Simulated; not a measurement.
This guess for AuCl is about to be relaxed.

Space group F-43m (No. 216). a = 5.718 Å, b = 5.718 Å, c = 5.718 Å, α = 90.00°, β = 90.00°, γ = 90.00°
```json
{"atom": "Au", "site": "4d", "symmetry": "-43m", "x": "0.2500", "y": "0.2500", "z": "0.7500"}
{"atom": "Cl", "site": "4a", "symmetry": "-43m", "x": "0.0000", "y": "0.0000", "z": "0.0000"}
```

The calculation used an electronic-structure code, DFT PBE, scalar-relativistic, plane waves, PAW. Cutoff 420 eV, Gaussian smearing, Γ-centred meshes. Cell and atoms relax first on a coarse mesh and then on a finer one. In between, the cell is made exact in the group found at 0.06 Å. In metals the finer mesh still leaves noise of several meV/atom or more. The steps can't lower the symmetry of their start. No spin polarisation in the relaxation; trial moments died out in a coarse test.

A guess keeps its type if space group and coordination stay and the shape of the cell changes little (axis ratios within about 15 %, angles within 6°); the volume may change.

Question: Does this structure survive the relaxation?

Answer: It keeps its type: symmetry leaves only the cell edge free. The symmetry stays F-43m (No. 216). The end has the zinc blende type. The volume per atom grows by 16.9 %, from 23.4 to 27.3 Å³. The shortest distance goes from 2.48 Å (Au–Cl) to 2.61 Å (Au–Cl). Counting neighbours within 15 % of an atom's shortest distance, the start has Au 4, Cl 4 and the end Au 4, Cl 4.

The last run used a 16×16×16 mesh for its 2-atom cell and Gaussian smearing of 0.10 eV. These runs have no spin–orbit coupling, which can matter for Au. Symmetry constrained the relaxation, so the result can be a saddle point. Another cell of AuCl relaxed alike, in I4/mmm, lies 41 meV/atom lower, so this cell isn't the stable form at this level.

Wall-clock times with 2 atoms in the input, where recorded: PBE single point (3 runs), 1.4 to 5.3 s each; PBE cell relaxation (3 runs), 7.2 to 31 s each. They ran on one thread of Arm Neoverse V1. Launch command: `dft run input.yaml --threads 1 --pin off --max-ram 2560MiB --backend cpu --events-out ev --progress --plain --runs-dir out`. Each time covers all that its run computed. The hosts were shared, so the times are rough. The program was a development build.
